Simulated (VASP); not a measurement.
# H₂Te: convergence, self-consistent run

H₂Te, molecule in box, 3 atoms in the cell. SCAN; PAW potentials Te, H (PBE set). VASP 6.6.1.

Wanted: energy within 1 meV/atom.

What the run is for: comparing ways to reach the ground state.

POSCAR:
```
TeH2
1.0
   11.0000000000      0.0000000000      0.0000000000
    0.0000000000     11.0000000000      0.0000000000
    0.0000000000      0.0000000000     10.0000000000
Te H
1 2
Direct
    0.5657545500      0.4415863600      0.5429100000
    0.5360000000      0.5891500000      0.5436200000
    0.4366090900      0.4146681800      0.4631800000
```

## Way to the ground state

| Way to the ground state | Energy less reference (meV/atom) | Time (s) |
|---|---|---|
| plain run (ALGO Normal) | 0.0 | 139 |
| PBE orbitals, then all bands at once (ALGO All, ISEARCH 1) (time of both runs) | 0.0 | 128 |
| PBE orbitals, then ALGO Normal (time of both runs) | 0.0 | 132 |
| ALGO Fast | 0.0 | 253 |
| all bands at once from scratch | 0.0 | 117 |
| PBE orbitals, then damped steps (TIME 0.2) (time of both runs) | 0.0 | 115 |
| PBE orbitals, then damped steps (TIME 0.5) (time of both runs) | 0.0 | 100 |
| linear mixing | 0.0 | 107 |
| slow linear mixing | 0.0 | 283 |
| more empty bands | 0.0 | 250 |
| kinetic-energy density not mixed (LMIXTAU F) | 0.0 | 104 |

## Question

For each series: keep the first row unless others stay within the tolerance and take at least 30 % less time, and then take the fastest.

## Answer

- Way to the ground state: plain run (ALGO Normal)

## The input

INCAR:
```
  METAGGA = SCAN
  ISMEAR = 0
  SIGMA = 0.03
  LWAVE = F
  LCHARG = F
  ISIF = 0
  NELM = 100
  ALGO = Normal
  PREC = Accurate
  LASPH = T
  LREAL = F
  EDIFF = 1E-6
  GGA_COMPAT = F
  ENCUT = 440
  EFERMI = MIDGAP
  NELMDL = -8
  LMIXTAU = T
```

KPOINTS:
```
k-points
0
Gamma
  1 1 1
```

Commands:
```
cat potpaw_PBE.64/Te/POTCAR potpaw_PBE.64/H/POTCAR > POTCAR
mpirun -np 1 vasp_gam > vasp.out
```

The chosen input took VASP 6.6.1 139 s on 1 core (Intel Xeon 6975P-C (Granite Rapids)), a shared host.
